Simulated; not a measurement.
## SrPd₃O₄: ¹⁰⁵Pd nuclear quadrupole resonance

Cell: a diffraction structure from the COD, ions relaxed with PBE at fixed cell.

Space group Pm-3n (No. 223); a = 5.8260 Å.

| site | Wyckoff | site symmetry | x | y | z |
| --- | --- | --- | --- | --- | --- |
| Sr | 2a | m-3. | 0.0000 | 0.0000 | 0.0000 |
| Pd | 6c | -4m.2 | 0.2500 | 0.0000 | 0.5000 |
| O | 8e | .32 | 0.2500 | 0.2500 | 0.2500 |

One atom of each set is listed.

Method: Kohn–Sham DFT, PBE, plane waves and PAW (field gradients read without the response of the frozen cores, which leaves them typically 4 to 6 % off), scalar-relativistic, 420 eV cutoff, Γ-centred 6×6×6 k-points, Fermi–Dirac smearing 0.05 eV.

¹⁰⁵Pd: I = 5/2, Q = 660.0 mb (year-2017 value). Static lattice, zero field.

Q: At which frequencies do the ¹⁰⁵Pd NQR lines lie?

A: For I = 5/2 and η = 0 the lines are 3|C_Q|/20 and twice that; η pulls their ratio below 2.

```json
{"site": "Pd", "atoms": "6", "V_zz (10²¹ V/m²)": "-6.82", "C_Q (MHz)": "-109", "η": "0.00", "line frequencies (MHz)": "16.3, 32.6"}
```

An axis of threefold or higher order runs through Pd, so V_zz lies along it and η is zero.

At this cell the PBE pressure is 6 GPa, so with PBE the cell would grow if it were relaxed. With no gap above 0.1 eV, as in a metal, the gradients can converge slowly in k. Without spin–orbit coupling (the program notes it for Pd) the gradients can shift by some per cent, and by up to a factor of two, as the program warns. Semilocal functionals make gaps too small and can close them, so the real compound need not be a metal.

Hardware: 1 thread of Arm Neoverse V1 (aarch64; 8 cores open to the job, memory cap 2.5 GiB, no GPU), a shared host with a load of 0.4 a core. Wall time 44 s, CPU time 44 s, peak memory 0.6 GiB.
